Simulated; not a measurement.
# AlAs (NiAs type): optical response by level

How does AlAs (NiAs type) absorb light if electrons and holes don't interact? Plan: optics with PBE on 6×6×4; optics with r2SCAN on 6×6×4.

Computed with an electronic-structure code (plane waves, PAW; no local fields, no excitons, unless a step's input says otherwise).

2 further runs of the same task are left out: 2 that didn't finish.

## 1. The system as given

Symmetry: P6_3/mmc, No. 194, hexagonal system. Conventional cell: a = 3.758 Å, b = 3.758 Å, c = 5.907 Å, α = 90.00°, β = 90.00°, γ = 120.00°. Al (site symmetry -3m) has 6 As at 2.62 Å and 2 Al at 2.95 Å as nearest neighbours. As (site symmetry -6m2) has 6 Al at 2.62 Å as nearest neighbours.

As a file:

```cif
data_structure
_symmetry_space_group_name_H-M 'P6_3/mmc'
_symmetry_Int_Tables_number 194
_cell_length_a 3.7580
_cell_length_b 3.7580
_cell_length_c 5.9069
_cell_angle_alpha 90.000
_cell_angle_beta 90.000
_cell_angle_gamma 120.000
_cell_volume 72.24
loop_
_atom_site_label
_atom_site_type_symbol
_atom_site_symmetry_multiplicity
_atom_site_Wyckoff_symbol
_atom_site_fract_x
_atom_site_fract_y
_atom_site_fract_z
_atom_site_occupancy
Al1 Al 2 a 0.00000 0.00000 0.00000 1
As1 As 2 c 0.33333 0.66667 0.25000 1
```

The cell was relaxed beforehand with r2SCAN; those runs aren't shown.

## 2. Optics, PBE

Contents of input.yaml:

```yaml
crystal:
  lattice:
    - [3.7579708945, 0.0, 0.0]
    - [-1.8789854473, 3.2544982613, 0.0]
    - [0.0, 0.0, 5.9068880427]
  atoms:
    - { symbol: Al, position: [0.0, 0.0, 0.0] }
    - { symbol: Al, position: [0.0, 0.0, 0.5] }
    - { symbol: As, position: [0.3333333333, 0.6666666667, 0.25] }
    - { symbol: As, position: [0.6666666667, 0.3333333333, 0.75] }
kpoints:
  mp_grid: { grid: [6, 6, 4] }
hamiltonian:
  xc: pbe
scf:
  occupations: { method: fermi_dirac, width: 0.02 }
output:
  optics:
    e_range: [0, 12]
    de: 0.05
    sigma: 0.1
    bands: { spectra_wanted_up_to: 12 }
```

The run is started by

```console
$ dft run input.yaml --threads 4 --pin off --max-ram 3686MiB --backend cpu --events-out ev --progress --plain --runs-dir out
```

Output:

```text
Warning: RAYON_NUM_THREADS=4 ignored (pool sized by the plan → 4); use --threads N
Engine: dft, aarch64-unknown-linux-gnu
Pseudopotentials: kind: paw
Pseudopotential: Al, paw, valence charge 3, recommended cutoff 420 eV (normal), Al.paw
Pseudopotential: As, paw, valence charge 15, recommended cutoff 420 eV (normal), As.paw
Functional definition: PBE
  parameter kappa = 0.804
  parameter beta = 0.06672455060314922
  exchange = pbe_x(kappa = kappa, mu = beta*pi^2/3)
  correlation = pbe_c(beta = beta)
Crystal: 4 atoms, lattice volume = 72.243 Å³
Basis set: ecut = 420 eV, 1411 PW (Γ)
Bands: 22, of which v1, the nominal top of the filled ones, is band 18 counted from 1 (17 counted from 0)
Symmetry: 24 space group operations
Space group: P63/mmc (ITA 194), of the structure as read, at distance tolerance 4.2e-5 Å
k-points: 21 of 144
Non-local potential: Al, projectors of the file, l = 0: 2, l = 1: 2, l = 2: 1
Non-local potential: As, projectors of the file, l = 0: 2, l = 1: 2, l = 2: 3, l = 3: 1
PAW form: soft (Blöchl's): semilocal exchange-correlation on the pseudo side does not see the compensation charge
PAW one-centre angular grid: Al, 110 points (default); XC on 64 Gauss nodes
PAW one-centre angular grid: As, 590 points (default); XC on 64 Gauss nodes
Initial density: superposition of atomic densities (neutral atoms: chi_scale 0, normalization atom), corrected by the library's trained network
Initial wavefunctions: pseudopotential atomic-orbital guess
Functional: x = pbe(κ = 0.804, μ = 0.2195149727645171), c = pbe(β = 0.06672455060314922)
SCF iter   1: F=—  HF=-10788.202735 eV  |F-HF|=—  |Δ(HF+E_count)|=         —  Δρ=2.27e-3  dr2=2.75e-3  ethr=1.77e-3  ⟨swp⟩=6.3  Hψ=2203  notcnv=0
preconditioner: auto → Resta (q_TF=auto, 2.429 Å⁻¹)  ε∞=5.3  [insulator: Δε(μ)=0.129 eV  Ē_g=8.455 eV  σ=0.020 eV  W_gap=0.58  n_scr=22 (ndim 8)  ℏωp=17.5 eV  f_vac=0.000  D(μ)=2.04/eV (n_scr^D=22)  ε∞_Penn≈5.3]
SCF iter   2: F=—  HF=-10788.202254 eV  |F-HF|=—  |Δ(HF+E_count)|=   4.81e-4  Δρ=1.26e-3  dr2=9.28e-4  ethr=7.64e-6  ⟨swp⟩=2.5  Hψ=1025  notcnv=0  defer=1
SCF iter   3: F=—  HF=-10788.202477 eV  |F-HF|=—  |Δ(HF+E_count)|=   2.23e-4  Δρ=2.53e-4  dr2=5.31e-5  ethr=2.58e-6  ⟨swp⟩=2.0  Hψ=915  notcnv=0  defer=1
SCF iter   4: F=—  HF=-10788.202365 eV  |F-HF|=—  |Δ(HF+E_count)|=   1.12e-4  Δρ=1.25e-4  dr2=1.28e-5  ethr=1.47e-7  ⟨swp⟩=2.0  Hψ=837  notcnv=0  defer=1
SCF iter   5: F=—  HF=-10788.202364 eV  |F-HF|=—  |Δ(HF+E_count)|=   9.06e-7  Δρ=4.32e-5  dr2=1.62e-6  ethr=3.55e-8  ⟨swp⟩=2.0  Hψ=839  notcnv=0  defer=1
SCF iter   6: F=—  HF=-10788.202362 eV  |F-HF|=—  |Δ(HF+E_count)|=   1.77e-6  Δρ=1.33e-5  dr2=1.29e-7  ethr=4.51e-9  ⟨swp⟩=2.0  Hψ=837  notcnv=0  defer=1
SCF iter   7: F=—  HF=-10788.202362 eV  |F-HF|=—  |Δ(HF+E_count)|=   2.45e-8  Δρ=4.11e-6  dr2=1.08e-8  ethr=3.58e-10  ⟨swp⟩=2.0  Hψ=838  notcnv=0  defer=1
SCF iter   8: F=—  HF=-10788.202362 eV  |F-HF|=—  |Δ(HF+E_count)|=   8.56e-9  Δρ=7.58e-7  dr2=3.31e-10  ethr=3.00e-11  ⟨swp⟩=2.0  Hψ=837  notcnv=0  defer=1
SCF iter   9: F=—  HF=-10788.202362 eV  |F-HF|=—  |Δ(HF+E_count)|=  3.57e-10  Δρ=1.73e-7  dr2=1.67e-11  ethr=1.00e-12  ⟨swp⟩=2.0  Hψ=837  notcnv=0  defer=1
SCF iter  10: F=-10788.202362 eV  HF=-10788.202362 eV  |F-HF|=1.82e-12  |Δ(HF+E_count)|=  2.18e-11  Δρ=8.48e-9  dr2=3.78e-14  ethr=1.00e-12  ⟨swp⟩=3.2  Hψ=1292  notcnv=0
SCF 1 converged in 10 iterations: F = -10788.202362 eV  dr2 = 3.78e-14
NSCF: frozen V_eff on 21 k-points
Optics k sum: 0 of 21 k-points
[...]
output.optics: what the bands over the 41 summed would add to eps1, eps2 and the energy-loss function is held between a lower and an upper bound (6 Lanczos steps). eps1, eps2 and their loss function (loss_summed_bands) are given on every row as the summed bands alone make them. Along an axis, on a row where the two bounds hold the loss function to about 1 % of the greater of itself and 0.5 % of |1/eps|, its cell (loss_completed) is given, with the completed eps1 and eps2 that it is formed of (a cell that is left empty reads nan in the table and null in the record). The two bounds hold it so along every axis on all 240 rows up to 12.000 eV. The run works to bound the rows up to 12.000 eV and no higher ones: a peak of the loss function over that energy may be left empty with no warning. To have the run work for it, set output.optics.bands.spectra_wanted_up_to to a higher energy. perfect_screening_sum, loss_f_sum_n_eff and, beside carriers, perfect_screening_limit are those of loss_summed_bands: over the bounded function the two sums would run over rows that are not all bounded, and lack what the bands left out lay past the top of the energy grid. Bounded is said of the bands left out alone, which are those that the basis at basis.ecutwfc holds: it says nothing of that cutoff, of the k-point mesh, of what the sum inside its cells errs by (eps2_relative_error), of the factors of all_electron_strengths, nor of how far the SCF is converged. The bands left out are taken at the k-points, and what their mean over the points' cells stands off that by is in neither bound: the run's estimate of it, which the test of a row counts in, is 0.02 % of |eps| at the most among the values given; where the mean stood off by over 0.5 % the points' spread read 0.1 to 3 times that
SCF converged after 10 iterations
Free energy (F): -10788.202362 eV
Harris-Foulkes:  -10788.202362 eV  (|F-HF|=1.82e-12)
Internal energy: -10788.200067 eV  (E = F + TS)
E sigma→0 (E₀):  -10788.201215 eV
Entropy (-TS):   -0.002295 eV (-0.574 meV/atom)
Fermi energy:    9.664679 eV
--- Per-component energies (eV) ---
  E_band       = -436.804432
  E_kinetic    = 255.865504
  E_local      = -3723.005422  (includes V_loc(G=0)·N_el)
  E_nonlocal   = -1321.432594
  E_hartree    = 2057.245787
  E_xc         = -239.783576
  E_vxc        = -219.154735  (∫ρ·V_xc dr)
  E_paw        = -4605.104583  (= ΣΔE_a)
  E_vpaw       = 456.431219  (= ΣTr[D̂ρ^β])
  E_aug_tail   = 0.000012  (compensation charges beyond the density's cutoff)
  E_ewald      = -3211.985196
  E_smearing   = -0.002295  (= −TS)
  E_closure    = 0.000000  (closes the sum)
  Σ components = -10788.202362   (vs F -10788.202362, Δ=0.00e0)
--- Band table (eV; the first three rows and the last of 21) ---
  k-point 0: bands = ["-25.3511", "-25.3511", "-25.3478", "-25.3478", "-25.3453", "-25.3445", "-25.3404", "-25.3404", "-25.3401", "-25.3401", "-3.6922", "-1.2308", "2.5332", "9.1412", "9.1412", "9.3113", "9.3113", "10.4627", "10.8964", "11.8938", "14.7957", "14.7957"]
  k-point 1: bands = ["-25.3507", "-25.3507", "-25.3484", "-25.3484", "-25.3452", "-25.3447", "-25.3403", "-25.3403", "-25.3401", "-25.3401", "-3.4645", "-1.8537", "3.5972", "8.4589", "9.2102", "9.2102", "9.3340", "9.3340", "11.4875", "11.8848", "14.1283", "14.1283"]
  k-point 2: bands = ["-25.3496", "-25.3496", "-25.3496", "-25.3496", "-25.3449", "-25.3449", "-25.3401", "-25.3401", "-25.3401", "-25.3401", "-2.8069", "-2.8069", "5.8375", "5.8375", "9.3208", "9.3208", "9.3208", "9.3208", "11.7714", "11.7714", "13.7088", "13.7088"]
  k-point 20: bands = ["-25.3508", "-25.3508", "-25.3504", "-25.3504", "-25.3425", "-25.3425", "-25.3388", "-25.3388", "-25.3382", "-25.3382", "-0.7512", "-0.7512", "3.2942", "3.2942", "4.5187", "4.5187", "9.3810", "9.3810", "11.9402", "11.9402", "12.6481", "12.6481"]
```

Wall time 57 s (4 threads of Arm Neoverse N1, shared host); peak memory 0.81 GiB.

From the head of optics.tsv:

```
# eps2_relative_error = 0.0026
# drude_weight_relative_error = 0.0500
# drude_damping_ev = 0e0
# drude_plasma_energy_squared_ev2(xx yy zz xy xz yz) = 14.257703 14.257703 18.719869 -0.000000 0.000000 0.000000
# drude_plasma_energy_ev(xx yy zz) = 3.775937 3.775937 4.326646
# f_sum_n_eff(xx yy zz) = 16.196526 16.196526 16.247719 of n_electrons = 36.000000
# n_bands = 41
# n_bands_set_by = photon_energy
# valid_up_to_ev = 18.499951
```

The dielectric function from optics.tsv (yy equals xx), one row in 6 (narrow peaks fall between the rows):

```csv
E (eV),ε₂ xx,ε₂ zz,ε₁ xx,ε₁ zz
0.05,28.08,30.37,-5640.80,-7404.90
0.35,5.21,13.39,-96.93,-129.47
0.65,1.82,6.49,-10.66,-17.44
0.95,0.76,4.10,11.96,10.02
1.25,8.57,5.42,27.91,24.96
1.55,27.79,15.12,32.06,55.02
1.85,30.36,69.84,11.17,31.86
2.15,19.59,49.64,5.32,-10.94
2.45,16.14,24.50,11.48,-7.20
2.75,17.75,19.80,12.11,0.95
3.05,20.71,28.98,14.95,-0.55
3.35,35.32,22.29,9.31,-6.39
3.65,22.58,17.58,-4.42,-3.33
3.95,18.72,19.86,0.84,-5.12
4.25,23.87,17.53,-1.15,-7.47
4.55,22.66,16.02,-7.72,-9.00
4.85,18.09,12.60,-10.89,-10.19
5.15,12.88,9.96,-11.46,-9.05
5.45,9.86,9.34,-10.42,-8.71
5.75,8.06,7.21,-9.40,-9.00
6.05,6.60,5.71,-8.69,-8.19
6.35,5.36,4.52,-8.07,-7.46
6.65,4.17,3.81,-7.21,-6.70
6.95,3.45,3.06,-6.40,-6.12
7.25,2.94,2.52,-5.70,-5.45
7.55,2.49,2.03,-5.11,-4.79
7.85,2.23,1.85,-4.58,-4.21
8.15,1.97,1.75,-4.16,-3.67
8.45,1.79,1.76,-3.86,-3.46
8.75,1.50,1.57,-3.57,-3.29
9.05,1.28,1.33,-3.20,-3.08
9.35,1.17,1.15,-2.88,-2.81
9.65,1.07,1.02,-2.65,-2.54
9.95,0.96,0.91,-2.42,-2.33
10.25,0.89,0.83,-2.27,-2.14
10.55,0.74,0.75,-2.09,-1.96
10.85,0.67,0.67,-1.89,-1.78
11.15,0.58,0.61,-1.73,-1.62
11.45,0.53,0.59,-1.56,-1.47
11.75,0.48,0.54,-1.40,-1.37
```

Tallest peaks of ε₂ (mean of the periodic axes): 38.2 at 0.10 eV, 43.5 at 1.85 eV, 31.0 at 3.35 eV. The bands are partly filled, so the low end hangs on the mesh and the damping.

## 3. Optics, r2SCAN

Edit input.yaml of step 2 so:

```diff
@@ -13,3 +13,3 @@
 hamiltonian:
-  xc: pbe
+  xc: r2scan
 scf:
```

The run is started by

```console
$ dft run input.yaml --threads 4 --pin off --max-ram 3686MiB --backend cpu --events-out ev --progress --plain --runs-dir out
```

Output:

```text
Warning: RAYON_NUM_THREADS=4 ignored (pool sized by the plan → 4); use --threads N
[... 2 set-up lines as earlier in the session ...]
Pseudopotential: Al, paw, valence charge 3, recommended cutoff 500 eV (meta_gga), Al.paw
Pseudopotential: As, paw, valence charge 15, recommended cutoff 500 eV (meta_gga), As.paw
Functional definition: r2SCAN
  parameter k0 = 0.174
  parameter k1 = 0.065
  parameter a1 = 4.9479
  exchange = r2scan_x(k0 = k0, k1 = k1, a1 = a1)
  correlation = r2scan_c
Crystal: 4 atoms, lattice volume = 72.243 Å³
Basis set: ecut = 500 eV, 1797 PW (Γ), exchange–correlation on 120×120×180 points (64 copies of the dense FFT grid, shifted against one another)
Bands: 22, of which v1, the nominal top of the filled ones, is band 18 counted from 1 (17 counted from 0)
[... 2 set-up lines as earlier in the session ...]
k-points: 21 of 144
[... 3 set-up lines as earlier in the session ...]
PAW frozen core: Al, regenerated for the run's functional (the file was generated under x = pbe(κ = 0.804, μ = 0.2195149727645171), c = pbe(β = 0.06672455060314922))
PAW frozen core: As, regenerated for the run's functional (the file was generated under x = pbe(κ = 0.804, μ = 0.2195149727645171), c = pbe(β = 0.06672455060314922))
PAW one-centre angular grid: Al, 302 points (default); XC on 160 Gauss nodes
PAW one-centre angular grid: As, 590 points (default); XC on 160 Gauss nodes
[... 2 set-up lines as earlier in the session ...]
Functional: x = r2scan, c = r2scan; τ floored in thin density (d = 2e-4 eV/Å³)
SCF iter   1: F=—  HF=-10811.122381 eV  |F-HF|=—  |Δ(HF+E_count)|=         —  Δρ=6.57e-3  dr2=5.65e-2  dr2_τ=1.61e-2  ethr=1.77e-3  ⟨swp⟩=6.6  Hψ=2257  notcnv=0
preconditioner: auto → Resta (q_TF=auto, 2.429 Å⁻¹)  ε∞=4.7  [insulator: Δε(μ)=0.150 eV  Ē_g=9.080 eV  σ=0.020 eV  W_gap=0.91  n_scr=22 (ndim 8)  ℏωp=17.5 eV  f_vac=0.000  D(μ)=0.68/eV (n_scr^D=2)  ε∞_Penn≈4.7]
SCF iter   2: F=—  HF=-10811.187119 eV  |F-HF|=—  |Δ(HF+E_count)|=   6.47e-2  Δρ=3.96e-3  dr2=1.78e-2  dr2_τ=8.75e-5  ethr=1.57e-4  ⟨swp⟩=2.4  Hψ=1103  notcnv=0  defer=1
SCF iter   3: F=—  HF=-10811.183010 eV  |F-HF|=—  |Δ(HF+E_count)|=   4.11e-3  Δρ=1.46e-3  dr2=2.16e-3  dr2_τ=2.39e-5  ethr=4.94e-5  ⟨swp⟩=3.0  Hψ=886  notcnv=0  defer=1
SCF iter   4: F=—  HF=-10811.182373 eV  |F-HF|=—  |Δ(HF+E_count)|=   6.36e-4  Δρ=4.26e-4  dr2=9.47e-5  dr2_τ=2.51e-6  ethr=6.01e-6  ⟨swp⟩=2.1  Hψ=734  notcnv=0  defer=1
SCF iter   5: F=—  HF=-10811.182389 eV  |F-HF|=—  |Δ(HF+E_count)|=   1.54e-5  Δρ=1.19e-4  dr2=1.41e-5  dr2_τ=1.27e-7  ethr=2.63e-7  ⟨swp⟩=2.0  Hψ=625  notcnv=0  defer=1
SCF iter   6: F=—  HF=-10811.182388 eV  |F-HF|=—  |Δ(HF+E_count)|=   9.86e-7  Δρ=1.45e-5  dr2=1.22e-7  dr2_τ=9.53e-10  ethr=3.91e-8  ⟨swp⟩=2.0  Hψ=625  notcnv=0  defer=1
SCF iter   7: F=—  HF=-10811.182388 eV  |F-HF|=—  |Δ(HF+E_count)|=   5.09e-7  Δρ=3.52e-6  dr2=1.12e-8  dr2_τ=4.01e-11  ethr=3.38e-10  ⟨swp⟩=2.0  Hψ=840  notcnv=0  defer=1
SCF iter   8: F=—  HF=-10811.182388 eV  |F-HF|=—  |Δ(HF+E_count)|=   1.94e-9  Δρ=8.91e-7  dr2=9.14e-10  dr2_τ=5.02e-12  ethr=3.10e-11  ⟨swp⟩=2.0  Hψ=604  notcnv=0  defer=1
SCF iter   9: F=-10811.182388 eV  HF=-10811.182388 eV  |F-HF|=0.00e0  |Δ(HF+E_count)|=  8.55e-11  Δρ=9.53e-8  dr2=7.67e-12  dr2_τ=4.97e-14  ethr=1.00e-12  ⟨swp⟩=2.0  Hψ=1230  notcnv=0
SCF 1 converged in 9 iterations: F = -10811.182388 eV  dr2 = 7.67e-12
NSCF: frozen V_eff on 21 k-points
Optics k sum: 0 of 21 k-points
[...]
output.optics: what the bands over the 42 summed would add to eps1, eps2 and the energy-loss function is held between a lower and an upper bound (6 Lanczos steps). eps1, eps2 and their loss function (loss_summed_bands) are given on every row as the summed bands alone make them. Along an axis, on a row where the two bounds hold the loss function to about 1 % of the greater of itself and 0.5 % of |1/eps|, its cell (loss_completed) is given, with the completed eps1 and eps2 that it is formed of (a cell that is left empty reads nan in the table and null in the record). The two bounds hold it so along every axis on all 240 rows up to 12.000 eV. The run works to bound the rows up to 12.000 eV and no higher ones: a peak of the loss function over that energy may be left empty with no warning. To have the run work for it, set output.optics.bands.spectra_wanted_up_to to a higher energy. perfect_screening_sum, loss_f_sum_n_eff and, beside carriers, perfect_screening_limit are those of loss_summed_bands: over the bounded function the two sums would run over rows that are not all bounded, and lack what the bands left out lay past the top of the energy grid. Bounded is said of the bands left out alone, which are those that the basis at basis.ecutwfc holds: it says nothing of that cutoff, of the k-point mesh, of what the sum inside its cells errs by (eps2_relative_error), of the factors of all_electron_strengths, nor of how far the SCF is converged. The bands left out are taken at the k-points, and what their mean over the points' cells stands off that by is in neither bound: the run's estimate of it, which the test of a row counts in, is 0.01 % of |eps| at the most among the values given; where the mean stood off by over 0.5 % the points' spread read 0.1 to 3 times that
SCF converged after 9 iterations
Free energy (F): -10811.182388 eV
Harris-Foulkes:  -10811.182388 eV  (|F-HF|=0.00e0)
Internal energy: -10811.180675 eV  (E = F + TS)
E sigma→0 (E₀):  -10811.181532 eV
Entropy (-TS):   -0.001713 eV (-0.428 meV/atom)
Fermi energy:    9.705294 eV
--- Per-component energies (eV) ---
  E_band       = -456.453556
  E_kinetic    = 256.804317
  E_local      = -3729.057588  (includes V_loc(G=0)·N_el)
  E_nonlocal   = -1322.336225
  E_hartree    = 2063.809747
  E_xc         = -224.033056
  E_vxc        = -234.270398  (∫ρ·V_xc dr)
  E_paw        = -4641.347629  (= ΣΔE_a)
  E_vpaw       = 433.320166  (= ΣTr[D̂ρ^β])
  E_aug_tail   = -0.000014  (compensation charges beyond the density's cutoff)
  E_vtau       = 11.466744  (kinetic-family band-sum trace: ∫τ·v_τ [+ j·A + Jᵃ·Aᵃ] dr)
  E_ewald      = -3211.985196
  E_core_change = -3.035032  (= ΣΔE_core)
  E_smearing   = -0.001713  (= −TS)
  E_closure    = 0.000000  (closes the sum)
  Σ components = -10811.182388   (vs F -10811.182388, Δ=0.00e0)
--- Band table (eV; the first three rows and the last of 21) ---
  k-point 0: bands = ["-26.0779", "-26.0779", "-26.0741", "-26.0741", "-26.0716", "-26.0707", "-26.0595", "-26.0595", "-26.0592", "-26.0592", "-4.4046", "-1.8000", "2.1446", "8.9676", "8.9676", "9.1761", "9.1761", "10.3735", "11.3045", "12.1662", "15.0761", "15.0761"]
  k-point 1: bands = ["-26.0774", "-26.0774", "-26.0747", "-26.0747", "-26.0715", "-26.0708", "-26.0594", "-26.0594", "-26.0592", "-26.0592", "-4.1642", "-2.4610", "3.2717", "8.4023", "9.0420", "9.0420", "9.1939", "9.1939", "11.7739", "12.1562", "14.3628", "14.3628"]
  k-point 2: bands = ["-26.0761", "-26.0761", "-26.0761", "-26.0761", "-26.0712", "-26.0712", "-26.0593", "-26.0593", "-26.0593", "-26.0593", "-3.4694", "-3.4694", "5.6396", "5.6396", "9.1665", "9.1665", "9.1665", "9.1665", "12.0465", "12.0465", "13.9311", "13.9311"]
  k-point 20: bands = ["-26.0776", "-26.0776", "-26.0771", "-26.0771", "-26.0683", "-26.0683", "-26.0577", "-26.0577", "-26.0568", "-26.0568", "-1.2836", "-1.2836", "2.9196", "2.9196", "4.1997", "4.1997", "9.2249", "9.2249", "12.1778", "12.1778", "12.9213", "12.9213"]
```

Run time: 78 s. Hardware: 4 threads of Arm Neoverse N1, shared host; peak memory 0.87 GiB.

From the head of optics.tsv:

```
# eps2_relative_error = 0.0025
# drude_weight_relative_error = 0.0500
# drude_damping_ev = 0e0
# drude_plasma_energy_squared_ev2(xx yy zz xy xz yz) = 11.343899 11.343899 17.238497 -0.000000 0.000000 0.000000
# drude_plasma_energy_ev(xx yy zz) = 3.368071 3.368071 4.151927
# f_sum_n_eff(xx yy zz) = 17.155006 17.155006 17.236929 of n_electrons = 36.000000
# n_bands = 42
# n_bands_set_by = photon_energy
# valid_up_to_ev = 20.216115
```

The dielectric function from optics.tsv (yy equals xx), one row in 15 (narrow peaks fall between the rows):

```csv
E (eV),ε₂ xx,ε₂ zz,ε₁ xx,ε₁ zz
0.05,17.47,11.02,-4494.40,-6845.90
0.80,0.84,4.42,1.34,-5.39
1.55,8.76,2.43,24.49,21.41
2.30,20.33,55.72,8.73,7.69
3.05,15.76,17.52,12.72,1.98
3.80,32.82,19.70,8.36,-2.92
4.55,20.75,18.42,2.66,-5.63
5.30,17.47,11.93,-9.72,-8.93
6.05,8.76,8.34,-9.09,-8.30
6.80,5.42,4.70,-7.56,-6.92
7.55,3.25,2.94,-5.74,-5.52
8.30,2.29,1.92,-4.38,-4.09
9.05,1.80,1.78,-3.53,-3.12
9.80,1.23,1.28,-2.82,-2.74
10.55,0.99,0.98,-2.29,-2.19
11.30,0.75,0.77,-1.90,-1.80
```

Tallest peaks of ε₂ (mean of the periodic axes): 35.7 at 2.20 eV, 28.4 at 3.80 eV, 21.5 at 4.80 eV. The bands are partly filled, so the low end hangs on the mesh and the damping.

## 4. Comparison

| level | mesh | tallest peak of ε₂ | time |
| --- | --- | --- | --- |
| PBE | 6×6×4 | 43.5 at 1.85 eV | 57 s |
| r2SCAN | 6×6×4 | 35.7 at 2.20 eV | 78 s |

## 5. Summary of results

| quantity | value |
| --- | --- |
| tallest peak of ε₂, PBE | 43.5 at 1.85 eV |
| tallest peak of ε₂, r2SCAN | 35.7 at 2.20 eV |

**Reading.** The bands overlap (by 2.3 to 2.5 eV on the mesh), so no ε∞ is quoted there; free carriers add a Drude term, which without damping shows in ε₁ alone. For such bands the peaks and the Drude weight on a 6×6×4 mesh aren't converged.
